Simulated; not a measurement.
LuP built on the zincblende prototype, relaxed with r2SCAN, was run in a PAW code under altered settings. All numbers are computed, without spin polarisation but where a row says otherwise.

```yaml
crystal:
  lattice:
    - [0.00000, 3.06875, 3.06875]
    - [3.06875, 0.00000, 3.06875]
    - [3.06875, 3.06875, 0.00000]
  atoms:
    - { symbol: Lu, position: [0.00000, 0.00000, 0.00000] }
    - { symbol: P, position: [0.25000, 0.25000, 0.25000] }
```

The base run's other keys:
```yaml
kpoints:
  mp_grid: { grid: [4, 4, 4] }
hamiltonian:
  xc: hse06
scf:
  occupations: { method: fixed }
  n_extra_bands: 4
```

It takes 15 iterations with 1139 plane waves at 420 eV and 8 k points, and leaves a mean stress of +0.98 GPa. The gap over this mesh is 2.436 eV.

Outcomes, with energy and stress as changes against the base:

| setting | outcome | ΔF (meV/atom) | Δ mean stress (GPa) | gap on the mesh (eV) | iterations |
| --- | --- | --- | --- | --- | --- |
| PBE hybrid, exx coeff 0.3, omega 0.2078 1/Å | converged | – | +0.1 | 2.594 | 17 |
| PBE hybrid, exx coeff 0.05, omega 0.5 1/Å | converged | – | -0.2 | 1.741 | 10 |
| PBE hybrid, exx coeff 0.3, omega 0.5 1/Å | converged | – | +0.2 | 2.066 | 18 |
| hamiltonian.xc: hf | converged | – | +7.4 | 8.007 | 24 |
| accuracy: high | converged | 0.0 | 0.0 | 2.436 | 15 |
| scf.mixing.ndim: 2 | converged | 0.0 | 0.0 | 2.436 | 19 |

A dash marks a value that wasn't obtained or can't be compared. Stress is positive in compression.

- PBE hybrid, exx coeff 0.3, omega 0.2078 1/Å. That is 30 % exact exchange, screened with ω = 0.2078 1/Å, against HSE06's 25 % screened at 0.208 1/Å. The mean stress moves by +0.1 GPa and the gap on the mesh by +0.159 eV (to 2.594). Totals of different functionals aren't comparable.
- PBE hybrid, exx coeff 0.05, omega 0.5 1/Å. That is 5 % exact exchange, screened with ω = 0.5 1/Å, against HSE06's 25 % screened at 0.208 1/Å. The mean stress moves by -0.2 GPa and the gap on the mesh by -0.695 eV (to 1.741). Totals of different functionals aren't comparable.
- PBE hybrid, exx coeff 0.3, omega 0.5 1/Å. That is 30 % exact exchange, screened with ω = 0.5 1/Å, against HSE06's 25 % screened at 0.208 1/Å. The mean stress moves by +0.2 GPa and the gap on the mesh by -0.369 eV (to 2.066). Totals of different functionals aren't comparable.
- hamiltonian.xc: hf. The mean stress moves by +7.4 GPa and the gap on the mesh by +5.571 eV (to 8.007). It's another functional on the same cell, so totals aren't comparable.

Within 1 meV an atom, 0.1 GPa and 0.005 eV of the base stay: accuracy: high; scf.mixing.ndim: 2.

Spin-orbit coupling is left out.

The stress of a hybrid is loosely converged in these runs.

The meshes of the hybrids are coarse, so their gaps aren't converged to the digits shown.

Cost: 7 timed runs behind this (inputs of 2 atoms) took 28 to 58 s of wall time each (median 38 s), on 4 threads (processor not recorded). For example: HSE06 single point, 28 s. Launch command: `dft run input.yaml --threads 4 --pin off --max-ram 3686MiB --backend cpu --events-out ev --progress --plain --runs-dir out`. The program was a development build.
